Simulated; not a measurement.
Level of theory: DFT PBE, scalar-relativistic, plane waves, PAW. All cells share a 420 eV cutoff and Γ-centred k meshes spaced at most about 0.3 Å⁻¹ (about 0.25 or finer for metals, 2π included). No spin polarisation.

All energies are static (0 K, no zero-point motion).

Question: Order these relaxed structures of Te₂Mo₂Pt by energy, lowest first, with the energy over the lowest of them.
A.

```xyz
5
Lattice="3.2126 0.0000 0.0000 -1.6063 2.7822 0.0000 0.0000 0.0000 12.4672" Properties=species:S:1:pos:R:3 pbc="T T T"
Te    1.6063    0.9274    4.0580
Te    0.0000    1.8548    8.4092
Mo    0.0000    1.8548    2.0968
Mo    1.6063    0.9274   10.3704
Pt    0.0000    0.0000    0.0000
```

B.

```xyz
5
Lattice="4.4644 0.0000 0.0000 -2.2322 3.8663 0.0000 0.0000 0.0000 7.6488" Properties=species:S:1:pos:R:3 pbc="T T T"
Te    0.0000    2.5775    5.6048
Te    2.2322    1.2888    2.0440
Mo    0.0000    2.5775    0.6629
Mo    2.2322    1.2888    6.9859
Pt    0.0000    0.0000    0.0000
```

C.

```xyz
5
Lattice="4.0845 0.0000 0.0000 -2.0423 3.5373 0.0000 0.0000 0.0000 8.9719" Properties=species:S:1:pos:R:3 pbc="T T T"
Te    2.0423    1.1791    7.2284
Te    2.0423    1.1791    1.7434
Mo    0.0000    0.0000    3.2496
Mo    0.0000    0.0000    5.7223
Pt    2.0423    1.1791    4.4859
```

D.

```xyz
10
Lattice="7.0839 0.0000 0.0000 0.0000 7.0839 0.0000 0.0000 0.0000 3.8832" Properties=species:S:1:pos:R:3 pbc="T T T"
Te    4.6939    1.1520    1.9416
Te    2.3900    5.9319    1.9416
Te    1.1520    2.3900    1.9416
Te    5.9319    4.6939    1.9416
Mo    0.9210    4.4629    0.0000
Mo    6.1629    2.6210    0.0000
Mo    4.4629    6.1629    0.0000
Mo    2.6210    0.9210    0.0000
Pt    0.0000    0.0000    0.0000
Pt    3.5419    3.5419    0.0000
```

Answer: C (0 meV/atom), B (44 meV/atom), A (151 meV/atom), D (231 meV/atom). Forms: C P-6m2; B P-3m1; A P-3m1; D P4/mbm. Counting Te atoms around Mo and Pt (those within 1.25 times the shortest such distance or 1.15 times the sum of covalent radii, 1.27 where that leaves under three; a plus sign parts nearer from farther groups; the shortest distance is added where it exceeds 1.18 times the sum of covalent radii): C has Mo 3, Pt 2; B has Mo 4, Pt 6 from 3.3 Å; A has Mo 3, Pt 6+6 from 4.5 Å; D has Mo 6, Pt 8 from 3.3 Å. All come from invented guesses. Even the lowest of the cells shown lies +0.07 eV/atom against the elements.

Weakly bound directions are ill-defined at this level, which has no dispersion term (P-3m1 at 26.4 Å³/atom, P-3m1 at 22.3 Å³/atom), and this can change margins and order among such cells. Spin–orbit coupling, which can matter for Pt and Te, is left out. Cells relaxed within their symmetry can be saddle points. Some candidate types were left out of the draw beforehand, so a known form may be missing.
